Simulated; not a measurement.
Si started on a N site in wurtzite AlN, 96 atoms, charge +1

All numbers come from an electronic-structure code (PAW, plane waves, no spin–orbit coupling) at the single k point (¼, ¼, ¼) without its symmetry partners. The atoms were relaxed with PBEsol in a fixed cell; other functionals are single points on those atoms unless said otherwise. The valence top and gap of the host come from its small cell on a dense mesh, with the band extrema sought between the mesh points, lined up by the mean potential, PBEsol gap 4.09 eV, HSE06 gap 5.54 eV. The charge correction uses an assumed dielectric constant of 8.5.

Cell: a = 9.341 Å, b = 10.787 Å, c = 9.967 Å, α = 90.00°, β = 90.00°, γ = 90.00°.

Nearest atoms after relaxation, from the placed atom (for vacancies from the middle of the vacant sites): Al at 2.25 Å, Al at 2.33 Å, Al at 2.33 Å, Al at 2.33 Å, N at 2.44 Å, N at 3.05 Å, N at 3.07 Å, N at 3.08 Å.

Chemical potentials μ are those of reference phases of the elements at zero temperature by the same functional (the usual solids, diamond for C, grey Sn, and the molecules H2, N2, O2, F2, Cl2, Br2 and S8).

```tsv
functional	E(defect) − E(host) − Σ nμ + q·E_VBM (eV)	monopole (eV)	alignment (eV)	formation energy at E_F = VBM (eV)	moment (μB)	wall time, shared host
PBEsol	7.04	0.24	-0.07	7.21	0 (no spin)	3.5 min on 8 threads of Neoverse-V2 (relaxation)
```

(1) Estimate the formation energy and moment that HSE06 gives on these atoms.

HSE06 one-electron levels near the gap (the ten most localised at most), from the host's valence top, not corrected for the charge's images:

```
level (eV)  spin  filling  atoms sharing it  element of the atom with most weight
     -0.29  both     2.00              50.1                                spread
     -0.28  both     2.00              51.4                                spread
     -0.17  both     2.00              53.6                                spread
     -0.09  both     2.00              43.7                                spread
      1.74  both     2.00               5.8                                    Si
      1.82  both     2.00               5.6                                    Si
      3.46  both     0.00               6.2                                    Si
```

All elements are taken at their own reference at once; growth conditions shift these energies, within the limits that competing phases set.

One k point and a cell of this size can leave errors of several tenths of an eV in such numbers.

Results:

(1) 6.92 eV at E_F = VBM (6.74 eV before the monopole term 0.24 eV and the alignment -0.06 eV), moment 0 (no spin).

Putting Si on the nitrogen site is costly, at 7.21 eV with PBEsol and 6.92 eV with HSE06 for a Fermi level at the valence top. This fits the known preference of Si for the Al site: on the anion site a larger, less electronegative atom gives up strong Si–N bonding for weaker contacts with Al. The small lowering with HSE06 may partly reflect a deeper valence top, which favours a positive charge.

The three Si-centred gap levels are probably the p-derived set of the substituted anion, holding four electrons instead of the six of a filled shell. Two filled levels lie in the lower part of the gap and an empty one somewhat above its middle, as expected for a Jahn–Teller-type splitting. The N at 2.44 Å is too distant for a normal Si–N bond, but its approach suggests weak lone-pair donation into the empty Si orbital, which would help raise that level. Whether a triplet with two parallel spins in this p set would lie lower remains open.
